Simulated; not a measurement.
Theory: DFT PBE, scalar-relativistic, plane waves, PAW. All cells share a 420 eV cutoff and Γ-centred k meshes spaced at most about 0.3 Å⁻¹ (about 0.25 or finer for metals, 2π included). No spin polarisation in the final relaxations.

These are static total energies at zero pressure. All come from trial cells, and lower structures may exist.

Question: These unrelaxed guesses for ZrTiSi4 are each relaxed within their symmetry. Order them by the energy at which they end, lowest first.
A.

Space group F222 (No. 22). a = 4.924 Å, b = 8.497 Å, c = 8.793 Å, α = 90.00°, β = 90.00°, γ = 90.00°
```json
{"atom": "Zr", "site": "4b", "symmetry": "222", "x": "0.5000", "y": "0.0000", "z": "0.0000"}
{"atom": "Ti", "site": "4d", "symmetry": "222", "x": "0.7500", "y": "0.2500", "z": "0.2500"}
{"atom": "Si", "site": "8i", "symmetry": ".2.", "x": "0.7500", "y": "0.5830", "z": "0.2500"}
{"atom": "Si", "site": "8f", "symmetry": ".2.", "x": "0.5000", "y": "0.6670", "z": "0.0000"}
```

B.

Space group Amm2 (No. 38). a = 3.568 Å, b = 3.601 Å, c = 14.317 Å, α = 90.00°, β = 90.00°, γ = 90.00°
```tsv
atom	site	symmetry	x	y	z
Zr	2b	mm2	0.5000	0.0000	0.1054
Ti	2a	mm2	0.0000	0.5000	0.3946
Si	2a	mm2	0.0000	0.5000	0.0522
Si	2b	mm2	0.5000	0.0000	0.4478
Si	2a	mm2	0.0000	0.0000	0.2496
Si	2b	mm2	0.5000	0.5000	0.2504
```

Answer: B (ends in Amm2, 0 meV/atom), A (ends in F222, 76 meV/atom).

With atoms moved at random, Amm2 came back. Other cells relaxed within their symmetry can be saddle points. Some candidate types were left out of the draw beforehand, so a known form may be missing.

Timing: of two of the runs behind this (PBE cell relaxation; inputs of 6 atoms), the shorter took 4.6 min of wall time and the longer 5.4 min, on one thread of Intel Xeon Platinum 8259CL (Skylake/Cascade Lake). Launch command: `dft run input.yaml --threads 1 --pin off --max-ram 2560MiB --backend cpu --events-out ev --progress --plain --runs-dir out`. The hosts were shared, so the times are rough. The program was a development build.
